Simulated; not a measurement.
# Relaxing arsenic (omega (AlB2-type))

These are results of DFT, r2SCAN, plane waves (500 eV) with PAW, scalar-relativistic, not measurements. The PAW files were generated under PBE, with cores re-solved for the functional.

k-point mesh 8×8×11, Fermi-Dirac smearing 0.1 eV, no spin polarisation. Cell and atoms relax.

Starting structure:

```yaml
crystal:
  lattice:
    - [4.6939060714, 0.0, 0.0]
    - [-2.3469530357, 4.0650419008, 0.0]
    - [0.0, 0.0, 2.8773644218]
  atoms:
    - { symbol: As, position: [0.0, 0.0, 0.0] }
    - { symbol: As, position: [0.3333333333, 0.6666666667, 0.5] }
    - { symbol: As, position: [0.6666666667, 0.3333333333, 0.5] }
hamiltonian:
  xc: r2scan
  pseudopotentials:
    kind: paw
    paw:
      As: "pseudopotentials/As.paw"
basis:
  ecutwfc: 500
  fft_grid_basis: typed
kpoints:
  mp_grid: { grid: [8, 8, 11], shift: [0, 0, 0] }
magnetization:
  spin_polarized: false
scf:
  occupations: { method: fermi_dirac, width: 0.1 }
relax:
  max_steps: 60
  f_tol: 0.01
  cell: {}
```

The pressure at the start is 3.6 GPa. By how much does the volume change?

From 18.30 to 18.95 Å³ per atom, 3.5 %. The final cell has a = 4.840 Å, c = 2.802 Å (c/a = 0.579).

How much energy does the relaxation gain?

25.3 meV per atom.

The r2SCAN relaxation behind this (3 atoms in its input) needed 68 s of wall time on one thread of Intel Xeon Platinum 8259CL (Skylake/Cascade Lake). Launch command: `dft run input.yaml --threads 1 --pin off --max-ram 3584MiB --backend cpu --events-out ev --progress --plain --runs-dir out`. The host was shared, and the program was a development build.
